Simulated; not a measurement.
Free-standing sheet of SiSnH$_{2}$ (a trial structure of the chair type), cell area 15.877 Å²:

```xyz
4
Lattice="4.2817 0.0000 0.0000 -2.1409 3.7081 0.0000 0.0000 0.0000 32.0000" Properties=species:S:1:pos:R:3 pbc="T T F"
Si    0.0000    2.4721   16.3776
Sn    2.1409    1.2360   15.5970
H     0.0000    2.4721   17.8794
H     2.1409    1.2360   13.8660
```

Level of theory: DFT PBE+D3(BJ), scalar-relativistic, plane waves, PAW. Plane waves to 420 eV, a k mesh through Γ of 9×9×1 on the computed 4-atom cell and Gaussian smearing (0.02 eV); no spin polarisation. The sheet is isolated along c (Coulomb cut-off).

In an external field along +c, atoms held, its energy changes by -10.970 meV a cell at +0.2 V/Å and by -2.575 meV at −0.2 V/Å.

Task: What dipole and polarisability along c does the sheet have?

Result: ΔE = −pF − αF²/2. The odd part gives p = −[ΔE(+F) − ΔE(−F)]/(2F) = 0.0210 e·Å a cell (0.101 D; the two faces differ). The even part gives α = −[ΔE(+F) + ΔE(−F)]/F² = 0.3386 e·Å²/V.

Task: What thickness does that polarisability stand for?

Result: α/(ε0·A) = 0.3386 × 180.95/15.877 = 3.86 Å. For a slab of thickness t and dielectric constant ε this equals t(1 − 1/ε), so it is the thickness over which the sheet would screen the field wholly.

Task: Predict the energy change at +0.35 V/Å.

Result: −p·0.35 − α·0.35²/2 = -28.09 meV; the calculation gives -28.10 meV, so the response is still linear.

Wall-clock times with 4 atoms in the input: PBE+D3(BJ) cell relaxation, 22 s; PBE+D3(BJ) single point (3 runs), 26 to 28 s each. They ran on one thread (processor not recorded). Launch command: `dft run input.yaml --threads 1 --pin off --max-ram 3072MiB --backend cpu --events-out ev --progress --plain --runs-dir out`. This isn't a like-for-like benchmark. The program was a development build.
